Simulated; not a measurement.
**SnS4, before and after**

A trial structure of SnS4 was built thus: random cell by space group and Wyckoff sites (P6/mmm, No. 191). The dimensions are guesses.

start.cif

```cif
data_structure
_symmetry_space_group_name_H-M 'P6/mmm'
_symmetry_Int_Tables_number 191
_cell_length_a 4.7028
_cell_length_b 4.7028
_cell_length_c 7.6465
_cell_angle_alpha 90.000
_cell_angle_beta 90.000
_cell_angle_gamma 120.000
_cell_volume 146.45
loop_
_atom_site_label
_atom_site_type_symbol
_atom_site_symmetry_multiplicity
_atom_site_Wyckoff_symbol
_atom_site_fract_x
_atom_site_fract_y
_atom_site_fract_z
_atom_site_occupancy
Sn1 Sn 1 b 0.00000 0.00000 0.50000 1
S1 S 3 g 0.50000 0.00000 0.50000 1
S2 S 1 a 0.00000 0.00000 0.00000 1
```

Level of theory: DFT PBE, scalar-relativistic, plane waves, PAW. Cutoff 420 eV, Gaussian smearing, Γ-centred meshes. Cell and atoms relax first on a coarse mesh and then on a finer one. In between, the cell is made exact in the group found at 0.06 Å. In metals the finer mesh still leaves noise of several meV/atom or more. The steps can't lower the symmetry of their start. No spin polarisation.

end.cif

```cif
data_structure
_symmetry_space_group_name_H-M 'P6/mmm'
_symmetry_Int_Tables_number 191
_cell_length_a 5.4654
_cell_length_b 5.4654
_cell_length_c 5.0289
_cell_angle_alpha 90.000
_cell_angle_beta 90.000
_cell_angle_gamma 120.000
_cell_volume 130.09
loop_
_atom_site_label
_atom_site_type_symbol
_atom_site_symmetry_multiplicity
_atom_site_Wyckoff_symbol
_atom_site_fract_x
_atom_site_fract_y
_atom_site_fract_z
_atom_site_occupancy
Sn1 Sn 1 b 0.00000 0.00000 0.50000 1
S1 S 3 g 0.50000 0.00000 0.50000 1
S2 S 1 a 0.00000 0.00000 0.00000 1
```

The symmetry stays P6/mmm (No. 191). The volume per atom shrinks by 11.2 %, from 29.3 to 26.0 Å³. The shortest distance goes from 2.35 Å (Sn–S and S–S) to 2.51 Å (Sn–S). The ratio c/a of the conventional cell changes by a factor of 0.57. The energy falls by about 1.2 eV/atom (the start's value is from the coarse mesh).

- Volume per atom: 26.02 Å³
- Density: 3.15 g/cm³
- Formation energy: +0.65 eV/atom
- Gap on the 12×12×8 mesh of the 5-atom cell: 0 eV (a metal)

Formation energies are uncorrected and refer to the elements' standard structures at the same level. The references include grey tin. The separate elements lie lower, so it is unstable against them.

The last run used Gaussian smearing of 0.10 eV. The reference form of S is held partly by dispersion forces, which this level lacks. Symmetry constrained the relaxation, so the result can be a saddle point. In all, the 4 runs took 110 s on 1 thread of Arm Neoverse V2, on a shared host. Another cell of SnS4 relaxed alike, in R-3m, lies 0.62 eV/atom lower, so this cell isn't the stable form at this level.
